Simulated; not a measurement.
Method: PBE, no spin polarisation; PAW, plane waves to 420 eV, 6×6×8 Γ-centred mesh, fermi-dirac occupations (width 0.1 eV), atoms fixed.

Computed maps in the lattice plane spanned by a (left to right, 6.36 Å, 19 points from zero) and b (bottom to top, 6.36 Å, 19 points from zero), 90° apart, at height 0.000 along c. The fields are smooth PAW ones with compensation charges, not the true ones near nuclei.

Valence density. Digits on a logarithmic scale: 0 up to 0.03 e/Å³, each further digit a factor of 1.6, 9 from 1.3 e/Å³ up:
```
9997431000123445799
9985421001345556679
7754321012467777667
5443210023579998765
3322110124699999754
2111000124699999754
1000011124689999753
1001222234568997642
0012344444456665431
0134566654444443210
1246799865432222100
1357999986421110000
2457999996421000111
3457999996421011223
5567899975320012344
7766777764210123457
9976655543100124589
9997544321000134799
9997532110011235799
```

ELF. Ten even steps from '0' (0.01) to '9' (0.70):
```
8994321000246653379
9963210002699987337
4433210005997778733
2322100017975346873
3211000027761004785
2100000026750103796
2000000015662015796
1000122112566567994
0025776521356779962
0269977653125677520
1499765665211221000
2697510266510000000
2697301057620000001
3587400167720000112
2378643579710001223
4337877799500012334
9733789996200012369
8973356642000123499
2894232210012232498
```

**Question.** The cell is Te$_{2}$Ru. Which atoms lie within 0.2 Å of this plane, and where (fractions of a and b)?

**Answer.** Ru at (0.00, 0.00), Te at (0.31, 0.31), Te at (0.69, 0.69). The whole cell:
```xyz
6
Lattice="6.3575 0.0000 0.0000 0.0000 6.3575 0.0000 0.0000 0.0000 4.3968" Properties=species:S:1:pos:R:3 pbc="T T T"
Ru    0.0000    0.0000    0.0000
Ru    3.1787    3.1787    2.1984
Te    1.9441    1.9441    0.0000
Te    1.2346    5.1229    2.1984
Te    4.4134    4.4134    0.0000
Te    5.1229    1.2346    2.1984
```

Origin: a known structure type with other elements, at an estimated volume, so it need not be a known compound.

Cost: the run behind this (6 atoms in its input) took 57 s of wall time on one thread (processor not recorded). The program was a development build.
